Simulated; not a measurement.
input.yaml

```yaml
crystal:
  lattice:
    - [2.8986915379, 0.0, 0.0]
    - [-1.449345769, 2.5103405095, 0.0]
    - [0.0, 0.0, 5.1508768308]
  atoms:
    - { symbol: Ta, position: [0.3333333333, 0.6666666667, 0.25] }
    - { symbol: Ta, position: [0.6666666667, 0.3333333333, 0.75] }
hamiltonian:
  xc: pbe
  pseudopotentials:
    kind: paw
    paw:
      Ta: "pseudopotentials/Ta.paw"
basis:
  ecutwfc: 420
  fft_grid_basis: typed
kpoints:
  mp_grid: { grid: [20, 20, 10], shift: [0, 0, 0] }
magnetization:
  spin_polarized: false
scf:
  occupations: { method: fermi_dirac, width: 0.1 }
```

Output

```
Engine: dft, x86_64-unknown-linux-gnu
Pseudopotentials: kind: paw
Pseudopotential: Ta, paw, valence charge 13, recommended cutoff 420 eV (normal) 
Functional definition: PBE
  parameter kappa = 0.804
  parameter beta = 0.06672455060314922
  exchange = pbe_x(kappa = kappa, mu = beta*pi^2/3)
  correlation = pbe_c(beta = beta)
Crystal: 2 atoms, lattice volume = 37.481 Å³
Basis set: ecut = 420 eV, 725 PW (Γ)
Bands: 17, of which v1, the nominal top of the filled ones, is band 13 counted from 1 (12 counted from 0)
Symmetry: 24 space group operations
Space group: P63/mmc (ITA 194), of the structure as read, at distance tolerance 3.3e-5 Å
k-points: 264 of 4000
Non-local potential: Ta, projectors of the file, l = 0: 3, l = 1: 2, l = 2: 2, l = 3: 1
PAW form: soft (Blöchl's): semilocal exchange-correlation on the pseudo side does not see the compensation charge
PAW one-centre angular grid: Ta, 590 points (default); XC on 64 Gauss nodes
Initial density: superposition of atomic densities (neutral atoms: chi_scale 0, normalization atom), corrected by the library's trained network
Initial wavefunctions: pseudopotential atomic-orbital guess
Functional: x = pbe(κ = 0.804, μ = 0.2195149727645171), c = pbe(β = 0.06672455060314922)
SCF iter   1: F=—  HF=-19863.985047 eV  |F-HF|=—  |Δ(HF+E_count)|=         —  Δρ=6.00e-3  dr2=9.38e-3  ethr=1.77e-3  ⟨swp⟩=5.2  Hψ=20037  notcnv=0
SCF iter   2: F=—  HF=-19863.983834 eV  |F-HF|=—  |Δ(HF+E_count)|=   1.21e-3  Δρ=3.69e-3  dr2=4.11e-3  ethr=3.61e-5  ⟨swp⟩=1.5  Hψ=6976  notcnv=0
SCF iter   3: F=—  HF=-19863.982879 eV  |F-HF|=—  |Δ(HF+E_count)|=   9.55e-4  Δρ=4.71e-4  dr2=4.10e-5  ethr=1.58e-5  ⟨swp⟩=2.0  Hψ=5758  notcnv=0
SCF iter   4: F=—  HF=-19863.982875 eV  |F-HF|=—  |Δ(HF+E_count)|=   4.73e-6  Δρ=1.17e-4  dr2=2.95e-6  ethr=1.58e-7  ⟨swp⟩=2.6  Hψ=8384  notcnv=0
iter 5 did not close the SCF: its close was put off for the readings that it lacked (scf_convergence_deferred on its scf_iter line)
SCF iter   5: F=-19863.982875 eV  HF=-19863.982875 eV  |F-HF|=6.62e-9  |Δ(HF+E_count)|=   1.41e-7  Δρ=2.28e-5  dr2=7.95e-8  ethr=1.13e-8  ⟨swp⟩=1.0  Hψ=4559  notcnv=0
SCF iter   6: F=-19863.982875 eV  HF=-19863.982875 eV  |F-HF|=1.02e-9  |Δ(HF+E_count)|=   1.61e-8  Δρ=4.59e-6  dr2=3.72e-9  ethr=3.06e-10  ⟨swp⟩=1.0  Hψ=11264  notcnv=0
SCF 1 converged in 6 iterations: F = -19863.982875 eV  dr2 = 3.72e-9
SCF converged after 6 iterations
Free energy (F): -19863.982875 eV
Harris-Foulkes:  -19863.982875 eV  (|F-HF|=1.02e-9)
Internal energy: -19863.896272 eV  (E = F + TS)
E sigma→0 (E₀):  -19863.939573 eV
Entropy (-TS):   -0.086603 eV (-43.301 meV/atom)
Fermi energy:    18.232921 eV
--- Per-component energies (eV) ---
  E_band       = -227.618283
  E_kinetic    = 730.465142
  E_local      = -1147.701264  (includes V_loc(G=0)·N_el)
  E_nonlocal   = 29.239215
  E_hartree    = 396.478091
  E_xc         = -436.221507
  E_vxc        = -407.163041  (∫ρ·V_xc dr)
  E_paw        = -16792.920635  (= ΣΔE_a)
  E_vpaw       = -225.413578  (= ΣTr[D̂ρ^β])
  E_aug_tail   = 0.000305  (compensation charges beyond the density's cutoff)
  E_ewald      = -2643.235619
  E_smearing   = -0.086603  (= −TS)
  E_closure    = -0.000000  (closes the sum)
  Σ components = -19863.982875   (vs F -19863.982875, Δ=0.00e0)
```

The run behind this (2 atoms in its input) took 8.3 s on one thread (processor not recorded). The program was a development build.
